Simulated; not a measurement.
# The valence band of AlN as photoemission sees it, part 3 of 4

What would valence photoemission of AlN look like, and what sets its shape?

unnamed code; DFT, PBE, plane-wave PAW, default files, scalar-relativistic (the session's first sound run).

So far. Step 2 (Self-consistent run, DOS and bands): At this lattice the functional leaves a pressure of 3.7 GPa, which widens the bands against the functional's own equilibrium. Step 3 (With PBEsol): At this level the gap is 4.13 eV on the path.

The database entry behind the starting cell differs from later determinations by our own check (inner coordinate u about 0.002 short), so it need not match the best structure at ambient conditions.

## (5) With LDA

This step: DFT, LDA, plane-wave PAW, default files, scalar-relativistic (unnamed code).

The run is repeated with LDA on the same cell, to see how much the levels hang on the functional.

input.yaml reads:

```yaml
crystal:
  lattice:
    - [3.113, 0.0, 0.0]
    - [-1.5565, 2.695937082, 0.0]
    - [0.0, 0.0, 4.981]
  atoms:
    - { symbol: Al, position: [0.6666666667, 0.3333333333, 0.5] }
    - { symbol: Al, position: [0.3333333333, 0.6666666667, 0.0] }
    - { symbol: "N", position: [0.6666666667, 0.3333333333, 0.88] }
    - { symbol: "N", position: [0.3333333333, 0.6666666667, 0.38] }
kpoints:
  mp_grid: { grid: [12, 12, 6] }
  band_path:
    path:
      - [[0.0, 0.0, 0.0], [0.5, 0.0, 0.0], [0.333333, 0.333333, 0.0], [0.0, 0.0, 0.0], [0.0, 0.0, 0.5], [0.5, 0.0, 0.5], [0.333333, 0.333333, 0.5], [0.0, 0.0, 0.5]]
      - [[0.5, 0.0, 0.5], [0.5, 0.0, 0.0]]
      - [[0.333333, 0.333333, 0.5], [0.333333, 0.333333, 0.0]]
    npoints: 10
scf:
  occupations: { method: fermi_dirac, width: 0.02 }
  n_extra_bands: 12
hamiltonian:
  xc: lda
  pseudopotentials: { kind: paw }
output:
  forces: true
  stress: true
  dos:
    projected: true
    de: 0.05
    e_range: [-36, 12]
    nscf_kmesh: { grid: [18, 18, 10] }
  fatbands: true
```

The run is started by

```bash
$ dft run input.yaml --threads 2 --pin off --max-ram 4096MiB --backend cpu --events-out ev --progress --plain --runs-dir out
```

Numbers of over 12 decimals in the logs are rounded to 6 here.

Log:

```text
[...]
Crystal: 4 atoms, lattice volume = 41.803 Å³
Basis set: ecut = 420 eV, 809 PW (Γ)
Bands: 20, of which v1, the nominal top of the filled ones, is band 8 counted from 1 (7 counted from 0)
Symmetry: 12 space group operations
[...]
k-points: 76 of 864 (time reversal used)
[...]
SCF iter   1: F=—  HF=-1779.711575 eV  |F-HF|=—  |Δ(HF+E_count)|=         —  Δρ=9.33e-3  dr2=4.20e-2  ethr=1.77e-3  ⟨swp⟩=6.0  Hψ=8294  notcnv=0  defer=12
[...]
SCF iter   6: F=-1779.698673 eV  HF=-1779.698673 eV  |F-HF|=1.77e-11  |Δ(HF+E_count)|=  6.49e-10  Δρ=3.72e-7  dr2=3.55e-11  ethr=6.76e-12  ⟨swp⟩=5.1  Hψ=6718  notcnv=0
SCF 1 converged in 6 iterations: F = -1779.698673 eV  dr2 = 3.55e-11
[...]
SCF converged after 6 iterations
Free energy (F): -1779.698673 eV
[...]
Internal energy: -1779.698673 eV  (E = F + TS)
E sigma→0 (E₀):  -1779.698673 eV
Fermi energy:    8.948041 eV
[...]
--- Forces (eV/Å), atoms counted from 1 ---
  atom   1  Al    -0.00000000     0.00000000    -0.11661623
  atom   2  Al     0.00000000    -0.00000000    -0.11661623
  atom   3  N     -0.00000000    -0.00000000     0.11661181
  atom   4  N     -0.00000000     0.00000000     0.11661181
  max |Σ_I F_I| component: 8.83e-6 eV/Å
--- Stress (GPa, compression-positive) ---
       -5.208101      -0.000000      -0.000000
       -0.000000      -5.208101       0.000000
       -0.000000       0.000000      -3.536251
  P = ⅓ Tr σ = -4.6508 GPa (-46.508 kbar)
--- Band table (eV; the first three rows and the last of 76) ---
  k-point 0: bands = [... 4 lower, 5.9892, 6.6438, 6.6438, 6.8221, 11.0610, 13.3785, 17.2992, 17.7988, ... 8 higher]
  k-point 1: bands = [... 4 lower, 6.0311, 6.2289, 6.5972, 6.5972, 11.5394, 13.4509, 17.1247, 17.7683, ... 8 higher]
  k-point 2: bands = [... 4 lower, 6.1456, 6.1456, 6.4725, 6.4725, 12.4649, 13.5320, 16.8399, 17.8115, ... 8 higher]
  k-point 75: bands = [... 4 lower, 2.9623, 2.9623, 6.0367, 6.0367, 14.1282, 14.1282, 14.5694, 14.5694, ... 8 higher]
```

It took 8.7 s on 2 threads of Arm Neoverse V2, shared host; peak memory 0.34 GiB.

This step gave:

```
free energy                                    : -1779.6987 eV
Fermi energy                                   : 8.948 eV
pressure                                       : -4.651 GPa
gap on the k-mesh                              : 4.239 eV
share of occupied states in no projected shell : 0.0072 of the occupied states in the window
gap on the path                                : 4.239 eV
least direct gap on the path                   : 4.239 eV
```

Electronic bands along the path, in eV, zero at the valence-band maximum; v1 is the highest filled band, c1 the lowest empty one:

```csv
point,v4,v3,v2,v1,c1,c2
Γ,-0.83,-0.18,-0.18,0.00,4.24,6.56
halfway,-2.43,-1.55,-0.44,-0.38,6.16,7.50
M,-3.35,-2.07,-1.79,-0.66,5.69,5.70
halfway,-3.10,-3.00,-1.88,-1.50,5.40,7.02
K,-3.78,-2.43,-2.39,-2.39,4.92,8.24
halfway,-3.35,-1.68,-0.87,-0.59,6.80,7.34
Γ,-0.83,-0.18,-0.18,0.00,4.24,6.56
halfway,-0.74,-0.74,-0.28,-0.28,5.17,6.69
A,-0.52,-0.52,-0.52,-0.52,6.42,6.42
halfway,-1.59,-1.59,-1.01,-1.01,6.45,6.45
L,-1.44,-1.44,-1.36,-1.36,5.22,5.22
halfway,-2.74,-2.74,-0.92,-0.92,6.07,6.07
H,-3.86,-3.86,-0.79,-0.79,7.31,7.31
halfway,-1.82,-1.82,-1.21,-1.21,6.64,6.64
A,-0.52,-0.52,-0.52,-0.52,6.42,6.42
jump to L,-1.44,-1.44,-1.36,-1.36,5.22,5.22
halfway,-2.57,-1.90,-1.20,-0.91,4.98,5.78
M,-3.35,-2.07,-1.79,-0.66,5.69,5.70
jump to H,-3.86,-3.86,-0.79,-0.79,7.31,7.31
halfway,-4.45,-2.93,-1.48,-1.48,5.77,8.10
K,-3.78,-2.43,-2.39,-2.39,4.92,8.24
```

Of the projections kept (Al s, Al p, N s, N p, not projected), the largest for each band there; the rest of the weight can lie on other orbitals:

```csv
point,v4,v3,v2,v1,c1,c2
Γ,N p 0.90,N p 0.97,N p 0.97,N p 0.97,N s 0.50,Al s 0.37
M,N p 0.73,N p 0.79,N p 0.76,N p 0.92,Al p 0.48,Al p 0.57
K,N p 0.68,N p 0.83,N p 0.76,N p 0.76,Al p 0.64,Al p 0.48
Γ,N p 0.90,N p 0.97,N p 0.97,N p 0.97,N s 0.50,Al s 0.37
A,N p 0.94,N p 0.94,N p 0.94,N p 0.94,N s 0.35,N s 0.35
L,N p 0.83,N p 0.83,N p 0.86,N p 0.86,Al p 0.60,Al p 0.60
```

The electronic bands as a text plot (rows in eV):

```
    7.9 |   +       ++++  ++                                 ++++
    7.3 | ++       +    ++  +                  +
    6.8 |+   +    +      +   +++++++++        + ++++++++     +
    6.2 |    +++        + +       +   ++     +          +     +
    5.6 |  ++   +++    +   +     +      ++ ++            ++++  +
    5.0 | +        ++++     +   +         +              ++     +
    4.4 |+                   +++
    3.8 |
    3.2 |
    2.6 |
    2.0 |
    1.4 |
    0.8 |
    0.2 |**                  **
   -0.4 |********         ***********                 ***
   -1.0 |*** **  **     ** ******   ****   ************  ******
   -1.6 | **** *****   ** * *         ******       ***   * **  *
   -2.2 |  *  **** ***** * *     *          *             ***   *
   -2.7 |   **    *** * * *       *               *       **   **
   -3.3 |     * ****  **           ***       **  *   ****   ***
   -3.9 |    * ***********        *   *        **  **       **  *
   -4.5 |    **      * ***       *     *                   * ****
   -5.1 |   *  ** *** *   *             **   ******      **
   -5.7 |***     *         ******         ***            ****
         Γ      M    K        Γ   A       L    H       A|L M|H  K
```

The DOS has structure finer than the step of the table below, so its rows give means over 2 eV, whole bins alone (the curve runs from -16.4 to 14.1 eV). Peaks (eV: height): total -12.2: 4.45, -0.8: 5.24, 11.6: 3.95, 12.3: 4.49; N 2p -4.8: 2.11, -0.8: 4.67, 12.3: 0.614; Al 3p -12.2: 1.14, 6.1: 1.14, 11.7: 1.36, 12.3: 1.69; N 2s -12.2: 3.24, 6.1: 0.416; Al 3s -4.9: 0.466, 9.7: 0.670, 11.6: 1.28, 12.3: 0.918.

DOS against E, zero at the valence-band maximum; means over each step; values in states/eV/cell:

```csv
E (eV),total,N 2p,Al 3p,N 2s,Al 3s
-14,0.784,0.00873,0.228,0.416,0.129
-12,1.22,0.00559,0.322,0.827,0.0559
-10,0,0,0,0,0
-8,0,0,0,0,0
-6,0.552,0.342,0.106,0.0129,0.0884
-4,1.72,1.14,0.277,0.0883,0.203
-2,2.53,2.03,0.350,0.0357,0.0833
0,1.20,1.09,0.0830,0.00296,0.00688
2,0,0,0,0,0
4,0.0220,0.00145,0.00641,0.00760,0.00504
6,1.55,0.201,0.795,0.254,0.0880
8,1.23,0.193,0.495,0.132,0.193
10,1.66,0.244,0.618,0.0534,0.368
12,2.67,0.341,0.978,0.0410,0.633
```

The two runs compared:

```csv
quantity,this run,base run,difference
gap on the path (eV),4.239,4.2128,0.0262
least direct gap on the path (eV),4.239,4.2128,0.0262
gap on the k-mesh (eV),4.2390,4.2128,0.0262
```

At this level the gap is 4.24 eV on the path.

## (6) Another set of PAW files

This step: DFT, PBE, plane-wave PAW, JTH files, scalar-relativistic (unnamed code).

Other PAW files test how much hangs on the potentials.

Changes to input.yaml since step 5:

```diff
@@ -22,4 +22,4 @@
 hamiltonian:
-  xc: lda
-  pseudopotentials: { kind: paw }
+  xc: pbe
+  pseudopotentials: { kind: paw, source: jth }
 output:
```

Log:

```text
Warning: <dir> the checks of this Al dataset prove no rule for summing its radial tables, as where they were carried onto another mesh than they were made on, and Gregory's rule is taken, under which a leading mesh point left out moves its sums only by what lay on the interval it spanned. That does not make them correct, and they differ from Quantum ESPRESSO's on this file; a re-export a fraction of a mesh step off can move them. hamiltonian.pseudopotentials.radial_quadrature: simpson_from_first_knot sums it by `pw.x`'s rule; on a PAW file no value gives `pw.x`'s numbers. What more to know: hamiltonian.pseudopotentials.radial_quadrature, in the input reference
Warning: <dir> the checks of this N dataset prove no rule for summing its radial tables, as where they were carried onto another mesh than they were made on, and Gregory's rule is taken, under which a leading mesh point left out moves its sums only by what lay on the interval it spanned. That does not make them correct, and they differ from Quantum ESPRESSO's on this file; a re-export a fraction of a mesh step off can move them. hamiltonian.pseudopotentials.radial_quadrature: simpson_from_first_knot sums it by `pw.x`'s rule; on a PAW file no value gives `pw.x`'s numbers. What more to know: hamiltonian.pseudopotentials.radial_quadrature, in the input reference
[...]
Crystal: 4 atoms, lattice volume = 41.803 Å³
Basis set: ecut = 1320 eV, 4595 PW (Γ), exchange–correlation on 80×80×120 points (8 copies of the dense FFT grid, shifted against one another)
Bands: 20, of which v1, the nominal top of the filled ones, is band 8 counted from 1 (7 counted from 0)
Symmetry: 12 space group operations
[...]
k-points: 76 of 864 (time reversal used)
[...]
SCF iter   1: F=—  HF=-1851.250519 eV  |F-HF|=—  |Δ(HF+E_count)|=         —  Δρ=1.45e-1  dr2=1.03e1  ethr=3.10e-3  ⟨swp⟩=8.8  Hψ=12439  notcnv=0  defer=90
[...]
SCF iter   6: F=-1848.378543 eV  HF=-1848.378543 eV  |F-HF|=4.64e-8  |Δ(HF+E_count)|=   4.27e-7  Δρ=1.38e-5  dr2=6.34e-8  ethr=6.25e-10  ⟨swp⟩=14.7  Hψ=11774  notcnv=0
SCF 1 converged in 6 iterations: F = -1848.378543 eV  dr2 = 6.34e-8
[...]
SCF converged after 6 iterations
Free energy (F): -1848.378543 eV
[...]
Internal energy: -1848.378543 eV  (E = F + TS)
E sigma→0 (E₀):  -1848.378543 eV
Fermi energy:    9.227358 eV
[...]
--- Forces (eV/Å), atoms counted from 1 ---
  atom   1  Al    -0.00000000     0.00000000    -0.13188500
  atom   2  Al     0.00000000    -0.00000000    -0.13188500
  atom   3  N      0.00000000    -0.00000000     0.13170974
  atom   4  N     -0.00000000     0.00000000     0.13170974
  max |Σ_I F_I| component: 3.51e-4 eV/Å
--- Stress (GPa, compression-positive) ---
        3.627966       0.000000      -0.000000
        0.000000       3.627966       0.000000
       -0.000000       0.000000       5.239981
  P = ⅓ Tr σ = 4.1653 GPa (41.653 kbar)
--- Band table (eV; the first three rows and the last of 76) ---
  k-point 0: bands = [... 4 lower, 6.2851, 6.9385, 6.9385, 7.1182, 11.3232, 13.7639, 17.7196, 18.2647, ... 8 higher]
  k-point 1: bands = [... 4 lower, 6.3265, 6.5181, 6.8924, 6.8924, 11.8149, 13.8308, 17.5454, 18.2311, ... 8 higher]
  k-point 2: bands = [... 4 lower, 6.4414, 6.4414, 6.7681, 6.7681, 12.7647, 13.8916, 17.2691, 18.2679, ... 8 higher]
  k-point 75: bands = [... 4 lower, 3.2818, 3.2818, 6.3347, 6.3347, 14.5441, 14.5441, 14.9654, 14.9654, ... 8 higher]
```

Run time: 49 s. Hardware: 2 threads; peak memory 0.73 GiB.

Numbers from this step:

- free energy: -1848.3785 eV
- Fermi energy: 9.227 eV
- pressure: 4.165 GPa
- gap on the k-mesh: 4.205 eV
- share of occupied states in no projected shell: 0.0071 of the occupied states in the window
- gap on the path: 4.205 eV
- least direct gap on the path: 4.205 eV

Electronic bands along the path, in eV, zero at the valence-band maximum; v1 is the highest filled band, c1 the lowest empty one:

```csv
point,v4,v3,v2,v1,c1,c2
Γ,-0.83,-0.18,-0.18,0.00,4.21,6.65
halfway,-2.44,-1.54,-0.44,-0.38,6.20,7.60
M,-3.34,-2.06,-1.77,-0.66,5.81,5.81
halfway,-3.08,-2.98,-1.87,-1.50,5.51,7.14
K,-3.76,-2.42,-2.38,-2.38,5.05,8.37
halfway,-3.36,-1.67,-0.87,-0.59,6.84,7.46
Γ,-0.83,-0.18,-0.18,0.00,4.21,6.65
halfway,-0.74,-0.74,-0.28,-0.28,5.16,6.76
A,-0.52,-0.52,-0.52,-0.52,6.45,6.45
halfway,-1.58,-1.58,-1.01,-1.01,6.53,6.53
L,-1.44,-1.44,-1.35,-1.35,5.31,5.31
halfway,-2.73,-2.73,-0.92,-0.92,6.17,6.17
H,-3.84,-3.84,-0.78,-0.78,7.43,7.43
halfway,-1.81,-1.81,-1.20,-1.20,6.72,6.72
A,-0.52,-0.52,-0.52,-0.52,6.45,6.45
jump to L,-1.44,-1.44,-1.35,-1.35,5.31,5.31
halfway,-2.56,-1.89,-1.19,-0.91,5.07,5.90
M,-3.34,-2.06,-1.77,-0.66,5.81,5.81
jump to H,-3.84,-3.84,-0.78,-0.78,7.43,7.43
halfway,-4.42,-2.92,-1.47,-1.47,5.89,8.22
K,-3.76,-2.42,-2.38,-2.38,5.05,8.37
```

Of the projections kept (Al s, Al p, N s, N p, not projected), the largest for each band there; the rest of the weight can lie on other orbitals:

```csv
point,v4,v3,v2,v1,c1,c2
Γ,N p 0.90,N p 0.97,N p 0.97,N p 0.96,Al s 0.50,Al s 0.38
M,N p 0.72,N p 0.78,N p 0.76,N p 0.92,Al p 0.57,Al p 0.48
K,N p 0.68,N p 0.83,N p 0.76,N p 0.76,Al p 0.64,Al p 0.48
Γ,N p 0.90,N p 0.97,N p 0.97,N p 0.96,Al s 0.50,Al s 0.38
A,N p 0.94,N p 0.94,N p 0.94,N p 0.94,N s 0.34,N s 0.34
L,N p 0.83,N p 0.83,N p 0.85,N p 0.85,Al p 0.60,Al p 0.60
```

The electronic bands as a text plot (rows in eV):

```
    8.1 |   +       ++++  ++                                 ++++
    7.5 |  +       +    ++  +                  +
    6.9 |++  +    +      +   ++++++ ++        + +++++++      +
    6.3 |    +++        + +       ++  ++     +         ++     +
    5.7 |   +   ++++   +   +     +      ++ ++            ++++  +
    5.1 | ++        +++     +   +         +              ++     +
    4.5 |+                   +++
    3.9 |
    3.3 |
    2.7 |
    2.1 |
    1.5 |
    0.9 |
    0.3 |                     *
   -0.3 |******           **********                   **
   -0.9 |*** *****       * ******* *****   ******** **** *****
   -1.5 | **** *****   **** *        ******        ***   * ** **
   -2.1 |  ** ********** * *     *         *       *      ***   *
   -2.7 |   **    ***** * *       *         *     *       *    **
   -3.3 |     * ****  **           ***       **  *   ****  ****
   -3.9 |    * ***********        *   *        **   *       **  *
   -4.5 |    **        ***       *     *           *       * ****
   -5.1 |      ** *****   *             **   ******      **
   -5.7 |****    *         ******         ***            ****
         Γ      M    K        Γ   A       L    H       A|L M|H  K
```

This run's widths, added to any smearing of the DOS itself: Gaussian 0.3 eV, Lorentzian 0.1 eV plus 0.05 an eV of depth. Intensity against binding energy, zero at the valence-band maximum; values in % of the maximum within 13 eV:

```csv
binding energy (eV),150 eV,1486.7 eV,8047.8 eV
-1,1.30,0.419,0.353
0,10.3,1.76,0.839
1,97.5,17.1,8.15
2,58.5,14.9,11.3
3,38.8,14.8,14.6
4,36.7,19.4,21.9
5,46.9,25.5,30.9
6,6.18,3.55,4.23
7,1.84,1.33,1.44
8,1.44,1.30,1.36
9,1.66,1.74,1.78
10,2.54,2.91,2.95
11,5.47,6.53,6.56
12,24.7,29.8,29.6
13,78.7,96.3,96.9
14,34.9,44.0,46.1
15,12.2,16.0,17.4
16,3.44,4.36,4.63
```

(Part 3 of 4 ends here.)

[Logs are printed without paths, hosts, clocks, repeated set-up lines and the standing remarks that a program may print on its own settings, such as how far it seeks lower states.]

[Hosts, paths, dates, database ids (printed as entryN), source tags and the programs' standing remarks are cut or masked in the printed files.]

[Maps of the electrostatic potential energy from the unnamed code leave out the sawtooth potential of an applied field or a dipole correction, so their vacuum need not be flat; work functions include it.]

[Peak lists hold at most the 14 tallest peaks of each spectrum; further lines can be left out.]
